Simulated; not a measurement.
The cell is ZrTiO4 on the sites of tetragonal HfO2 (relaxed group P2_1/m) (it has left that coordination); cell and atoms were relaxed with r2SCAN. Space group P2_1/m (No. 11), monoclinic; a = 5.308 Å, b = 3.419 Å, c = 7.366 Å, β = 102.7° in the conventional setting, 10.87 Å³ an atom. Around Zr lie 7 O at 2.04–2.33 Å; around O lie 1 Ti at 1.93 Å and 3 Zr at 2.18–2.33 Å; around O lie 2 Zr at 2.04 Å and 1 Ti at 2.05 Å; around Ti lie 7 O at 1.93–2.35 Å; around O lie 3 Ti at 1.94–2.35 Å and 1 Zr at 2.04 Å; around O lie 2 Ti at 1.95 Å and 1 Zr at 2.15 Å.

4 runs of a plane-wave code on this cell differ in the functional (and in the settings that go with it). Levels are in eV from each run's valence top; v1 is the last filled band, c1 the first empty one.

Run A, mean stress -2.8 GPa (compression positive):
```tsv
point	v4	v3	v2	v1	c1	c2
Γ	-0.58	-0.44	-0.35	-0.03	5.35	5.52
Z	-0.84	-0.84	-0.35	-0.35	5.50	5.50
D	-0.60	-0.60	-0.14	-0.14	5.50	5.50
B	-0.74	-0.61	-0.50	-0.29	5.45	5.79
A	-0.85	-0.43	-0.33	-0.01	5.30	5.93
E	-0.64	-0.64	-0.53	-0.53	5.53	5.53
```

Run B, mean stress 0.0 GPa (compression positive):
```tsv
point	v4	v3	v2	v1	c1	c2
Γ	-0.55	-0.42	-0.36	-0.04	3.39	3.49
Z	-0.79	-0.79	-0.34	-0.34	3.49	3.49
D	-0.57	-0.57	-0.13	-0.13	3.49	3.49
B	-0.71	-0.58	-0.47	-0.27	3.42	3.77
A	-0.80	-0.42	-0.32	-0.01	3.28	3.89
E	-0.61	-0.61	-0.51	-0.51	3.52	3.52
```

Run C, mean stress -2.8 GPa (compression positive):
```tsv
point	v4	v3	v2	v1	c1	c2
Γ	-0.58	-0.44	-0.35	-0.03	4.59	4.76
Z	-0.83	-0.83	-0.34	-0.34	4.74	4.74
D	-0.60	-0.60	-0.13	-0.13	4.74	4.74
B	-0.74	-0.60	-0.49	-0.28	4.68	5.03
A	-0.84	-0.43	-0.33	-0.01	4.54	5.16
E	-0.64	-0.64	-0.53	-0.53	4.77	4.77
```

Run D, mean stress +4.5 GPa (compression positive):
```tsv
point	v4	v3	v2	v1	c1	c2
Γ	-0.53	-0.40	-0.34	-0.04	2.98	3.10
Z	-0.78	-0.78	-0.33	-0.33	3.14	3.14
D	-0.55	-0.55	-0.13	-0.13	3.13	3.13
B	-0.69	-0.56	-0.46	-0.27	3.03	3.40
A	-0.76	-0.41	-0.31	-0.01	2.89	3.51
E	-0.59	-0.59	-0.49	-0.49	3.17	3.17
```

**Question.** Match the runs to PBE, r2SCAN, HSE06, PBE0.

**Answer.** A is PBE0, B is r2SCAN, C is HSE06, D is PBE. In order of the gap: PBE 2.89, r2SCAN 3.28, HSE06 4.54, PBE0 5.30 eV. The stress vanishes for r2SCAN, which relaxed the cell.

Values at 0 K without nuclear motion; spin polarisation is off, and the phase may be a hypothetical one.

The stress of a hybrid is loosely converged in these runs.

The meshes of the hybrids are coarse, so their gaps aren't converged to the digits shown.

Wall times with 12 atoms in the input: r2SCAN single point, 4.9 s; PBE band structure, 15 s; HSE06 single point, 46 s; r2SCAN relaxation, 52 s; PBE0 single point, 2 min; PBE relaxation, 3 min. They ran on one NVIDIA H100 GPU, with 2 threads of AMD EPYC 7R13 (Zen 3). The times give a sense of scale, and aren't a controlled comparison. The hosts were shared, and the program was a development build.
